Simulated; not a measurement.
Notes on PaRh₃

```
Rh Pa
1.0
     3.92768    0.07393   -0.03049
     0.07393    4.08907    0.09176
    -0.03049    0.09176    4.00593
Rh Pa
3 1
Direct
  0.00814 0.51867 0.50249
  0.50099 0.99690 0.51054
  0.49875 0.49908 0.00232
  0.00117 0.00131 0.99980
```

Method: r2SCAN, collinear spin; PAW, plane waves to 500 eV, 5×5×5 Γ-centred mesh, gaussian occupations (width 0.1735 eV), atoms fixed.

The state carries no moments; the state need not be the lowest.

- Contacts: Rh–Rh at 2.74 Å: least valence density 0.35 e/Å³ and ELF 0.28 there. Rh–Pa at 2.76 Å: least valence density 0.43 e/Å³ and ELF 0.26 there. These are pseudo-fields; inside the PAW spheres they differ from the all-electron ones.
- Forces: The largest is on Rh1: 0.70 eV/Å, components (-0.22, -0.66, 0.02). It makes 116° with the line to a nearest neighbour, Rh2 at 2.74 Å.
- Stress: The pressure is 4.9 GPa (compression positive), so with the atoms held at these fractions the cell would first expand. The principal stresses -1.2, 4.9, 11.0 GPa differ, so its shape would change too.
- Charges: Bader charges in e: Pa +1.60, Rh -0.55 to -0.52. In the mean Pa gives up most and Rh takes most.
- Electronic structure: It is a metal, with about 3.4 states/eV a cell as the mean within 0.25 eV of the Fermi level, mostly Rh d (72 %).

Origin: a strained cell with displaced atoms, so it need not be a known compound. Caveats: the k mesh is coarse if the cell is a metal; wide smearing.

The run behind this (4 atoms in its input) took 5.7 min on one thread (processor not recorded). The program was a development build.
